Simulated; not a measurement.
Theory: DFT PBE, scalar-relativistic, plane waves, PAW. All cells share a 420 eV cutoff and Γ-centred k meshes spaced at most about 0.3 Å⁻¹ (about 0.25 or finer for metals, 2π included). No spin polarisation.

Temperature and zero-point effects are left out.

Two relaxed structures of TiGe6Mo2:

A. Space group Fmmm (No. 69), orthorhombic, a = 4.747 Å, b = 8.357 Å, c = 14.190 Å. Around Ti lie 10 Ge at 2.73–2.82 Å and 4 Mo at 3.36 Å; Ge on a site of symmetry m2m has 5 Ge at 2.71–2.79 Å, 3 Ti at 2.73–2.82 Å, 2 Mo at 2.73 Å and 4 Ge at 3.36 Å; around Ge on a site of symmetry m lie 4 Mo at 2.71–2.82 Å, 5 Ge at 2.71–2.79 Å, 1 Ti at 2.74 Å and 4 Ge at 3.34–3.36 Å; Mo is surrounded by 10 Ge at 2.71–2.82 Å, 2 Mo at 3.34 Å and 2 Ti at 3.36 Å.

B. Space group I4/mmm (No. 139), tetragonal, a = 3.337 Å, c = 25.271 Å. Ti is surrounded by 10 Ge at 2.75–2.87 Å and 4 Ti at 3.34 Å; Ge on its first site has 4 Ti at 2.75 Å, 5 Ge at 2.77–2.83 Å, 1 Mo at 2.83 Å and 4 Ge at 3.34 Å; around Ge on its second site lie 5 Ge at 2.70–2.79 Å, 5 Mo at 2.71–2.81 Å and 4 Ge at 3.34 Å; around Ge on its third site lie 5 Ge at 2.70–2.77 Å, 4 Mo at 2.73 Å, 1 Ti at 2.87 Å and 4 Ge at 3.34 Å; Mo is surrounded by 10 Ge at 2.71–2.83 Å and 4 Mo at 3.34 Å.

Problem. Which arrangement of the elements on these sites is preferred, and by what margin?

Solution. They are level within the accuracy (4 meV/atom apart, with A the lower in these runs). The two share one framework of sites and differ in which element sits where. A has space group Fmmm (No. 69), 15.6 Å³/atom and no gap on its mesh; B has space group I4/mmm (No. 139), 15.6 Å³/atom and no gap. Counting Ge atoms around Mo and Ti (those within 1.25 times the shortest such distance or 1.15 times the sum of covalent radii), A and B both have Ti 10, Mo 10. Both come from invented guesses.

The k mesh leaves some 4 meV/atom of noise in the energy of each metallic cell. Cells relaxed within their symmetry can be saddle points.
